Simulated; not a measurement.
The elements of this relaxed trial sheet are hidden behind letters. The sheet is periodic along a and b; c holds vacuum.

```
lattice vectors (Å)
   3.6910    0.0000    0.0000
  -1.8455    3.1965    0.0000
   0.0000    0.0000   30.9607
fractional positions
X 0.0000 0.0000 0.2909
Z 0.6667 0.3333 0.2312
Z 0.6667 0.3333 0.3507
```

Computed with an electronic-structure code, DFT PBE, scalar-relativistic, plane waves, PAW. Cutoff 420 eV, Γ-centred 12×12×1 mesh (3-atom cell), Gaussian smearing of 0.10 eV, collinear spin.

```
Layer group                                : p-6m2 (No. 78)
In-plane cell                              : a = 3.691 Å, b = 3.691 Å, γ = 120.0°
Area per atom                              : 3.93 Å²
Thickness between the outermost nuclei     : 3.70 Å
Energy over the elements                   : −0.43 eV/atom
Gap on the 12×12×1 mesh of the 3-atom cell : 0 eV (a metal)
Net moment per atom                        : 0.23 μB
```

Energies are uncorrected and count from the elements' standard states at the same level.

Q: X is a d-block element of period 5 and Z is a p-block element of period 5. Which elements are they?

A: X = Nb, Z = Te, so the formula is NbTe2. Nb at height 1.85 Å has 6 Te at 2.82 Å; Te at height 0.00 Å has 3 Nb at 2.82 Å. Other elements may fit the hints; this set was computed.

Spin–orbit coupling, which can matter for Te, is left out. Another magnetic order may lie lower. Symmetry constrained the relaxation, so the result can be a saddle point.

Wall time of the runs with 3 atoms in the input, where recorded: PBE single point, 19 s; PBE cell relaxation, 81 s. They ran on one thread of Intel Xeon Platinum 8488C (Sapphire Rapids). Launch command: `dft run input.yaml --threads 1 --pin off --max-ram 3072MiB --backend cpu --events-out ev --progress --plain --runs-dir out`. Each time covers all that its run computed. The hosts were shared, and the program was a development build.
